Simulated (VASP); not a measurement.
# Settings for Si: levels at Γ with a hybrid functional

Si, Fd-3m (no. 227), 2 atoms in the cell. HSE03; PAW potentials Si (PBE set). VASP 6.6.1.

Wanted: direct gap at Γ within 0.02 eV; width of the valence levels at Γ within 0.03 eV; pressure within 0.3 GPa.

POSCAR:
```
Si
1.0
    0.0000000000      2.7218511865      2.7218511865
    2.7218511865      0.0000000000      2.7218511865
    2.7218511865      2.7218511865      0.0000000000
Si
2
Direct
    0.5000000000      0.5000000000      0.5000000000
    0.7500000000      0.7500000000      0.7500000000
```

The series start from k mesh: 4 x 4 x 4; ENCUT (eV): 450; PRECFOCK: Fast; NKRED: 1; LMAXFOCK: 4; EDIFF (eV): 1e-6; ALGO: Normal (ACE). Each series keeps the choices made before it, and each single choice may use up half of a tolerance. Times cover all steps of a run.

## k mesh

| k mesh | Direct gap at Γ (eV) | Width of the valence levels at Γ (eV) | Pressure (GPa) | Time (s) |
|---|---|---|---|---|
| 2 x 2 x 2 | 3.298 | 12.921 | 7.21 | 19 |
| 4 x 4 x 4 | 3.164 | 13.088 | 0.27 | 31 |
| 6 x 6 x 6 | 3.154 | 13.106 | -0.28 | 92 |
| 8 x 8 x 8 (reference) | 3.151 | 13.109 | -0.34 | 319 |

## ENCUT (eV)

| ENCUT (eV) | Direct gap at Γ (eV) | Width of the valence levels at Γ (eV) | Pressure (GPa) | Time (s) |
|---|---|---|---|---|
| 300 | 3.155 | 13.107 | -0.34 | 64 |
| 350 | 3.154 | 13.107 | -0.30 | 69 |
| 400 | 3.154 | 13.106 | -0.28 | 85 |
| 450 | 3.154 | 13.106 | -0.28 | 92 |
| 520 | 3.154 | 13.106 | -0.27 | 92 |
| 600 | 3.154 | 13.106 | -0.27 | 173 |
| 700 (reference) | 3.154 | 13.106 | -0.26 | 224 |

## PRECFOCK

| PRECFOCK | Direct gap at Γ (eV) | Width of the valence levels at Γ (eV) | Pressure (GPa) | Time (s) |
|---|---|---|---|---|
| Low | 3.155 | 13.107 | -0.33 | 46 |
| Fast | 3.155 | 13.107 | -0.34 | 64 |
| Normal | 3.155 | 13.107 | -0.34 | 158 |
| Accurate (reference) | 3.155 | 13.107 | -0.34 | 284 |

## NKRED

| NKRED | Direct gap at Γ (eV) | Width of the valence levels at Γ (eV) | Pressure (GPa) | Time (s) |
|---|---|---|---|---|
| 2 | 3.261 | 13.016 | -0.39 | 20 |
| EVENONLY | 3.158 | 13.105 | -0.33 | 39 |
| 1 (reference) | 3.155 | 13.107 | -0.33 | 46 |

## LMAXFOCK

| LMAXFOCK | Direct gap at Γ (eV) | Width of the valence levels at Γ (eV) | Pressure (GPa) | Time (s) |
|---|---|---|---|---|
| 2 | 3.158 | 13.105 | -0.33 | 36 |
| 4 | 3.158 | 13.105 | -0.33 | 39 |
| 6 (reference) | 3.158 | 13.105 | -0.33 | 38 |

## EDIFF (eV)

| EDIFF (eV) | Direct gap at Γ (eV) | Width of the valence levels at Γ (eV) | Pressure (GPa) | Time (s) |
|---|---|---|---|---|
| 0.0001 | 3.160 | 13.105 | -0.39 | 26 |
| 1e-5 | 3.159 | 13.105 | -0.35 | 29 |
| 1e-6 | 3.158 | 13.105 | -0.33 | 36 |
| 1e-7 (reference) | 3.158 | 13.105 | -0.33 | 45 |

## ALGO

| ALGO | Direct gap at Γ (eV) | Width of the valence levels at Γ (eV) | Pressure (GPa) | Time (s) |
|---|---|---|---|---|
| Normal (ACE) | 3.160 | 13.105 | -0.39 | 26 |
| All | 3.158 | 13.106 | -0.31 | 40 |
| Damped, TIME 0.4 | 3.158 | 13.106 | -0.32 | 38 |
| Normal, LFOCKACE off | 3.160 | 13.105 | -0.39 | 43 |
| Normal, no PBE start | 3.167 | 13.102 | -0.30 | 23 |

## Question

The rows run from the loosest to the tightest (no order: ALGO). For each series: choose the loosest value from which every tighter one stays within half of the tolerance; where there is no order, keep the first row unless others stay within half of the tolerance and take at least 30 % less time, and then take the fastest.

## Answer

- k mesh: 6 x 6 x 6
- ENCUT (eV): 300
- PRECFOCK: Low
- NKRED: EVENONLY
- LMAXFOCK: 2
- EDIFF (eV): 0.0001
- ALGO: Normal (ACE)

A joint check of all choices isn't shown.

## The input

INCAR.step1:
```
ALGO     = Normal         # electronic algorithm
EDIFF    = 1E-5           # SCF threshold, eV
ENCUT    = 300            # plane-wave cutoff, eV
GGA      = PE             # functional
GGA_COMPAT= False        
ISIF     = 2              # what is computed and relaxed
ISMEAR   = 0              # smearing method
KPAR     = 4            
LASPH    = True           # aspherical terms in the spheres
LCHARG   = False          # write CHGCAR
LREAL    = False          # projectors in reciprocal space
LWAVE    = True           # write WAVECAR
NBANDS   = 11             # bands
NELM     = 150            # most SCF steps
PREC     = Accurate       # precision mode
SIGMA    = 0.02           # smearing width, eV
```

INCAR.step2, as INCAR.step1 but for:
```
- EDIFF = 1E-5
- LWAVE = True
+ EDIFF = 1E-4
+ EVENONLY = True
+ HFSCREEN = 0.3
+ ISTART = 1
+ LHFCALC = True
+ LMAXFOCK = 2
+ LWAVE = False
+ PRECFOCK = Low
```

KPOINTS:
```
Automatic mesh
0
Gamma
  6 6 6
  0 0 0
```

Commands (each step's output is kept before the next begins):
```
cat potpaw_PBE.64/Si/POTCAR > POTCAR
cp INCAR.step1 INCAR
mpirun -np 4 vasp_std > vasp.out
cp INCAR.step2 INCAR
mpirun -np 4 vasp_std > vasp.out
```

The chosen input took VASP 6.6.1 26 s on 4 cores (Intel Xeon Platinum 8259CL @ 2.50GHz (Skylake/Cascade Lake)), a shared host.

## An input that fails: one k point

It runs to its end, but against the unchanged starting input it is off by 0.849 eV in the direct gap at Γ, 0.691 eV in the width of the valence levels at Γ, 36.89 GPa in the pressure.

k mesh: 4 × 4 × 4 becomes 1 × 1 × 1.
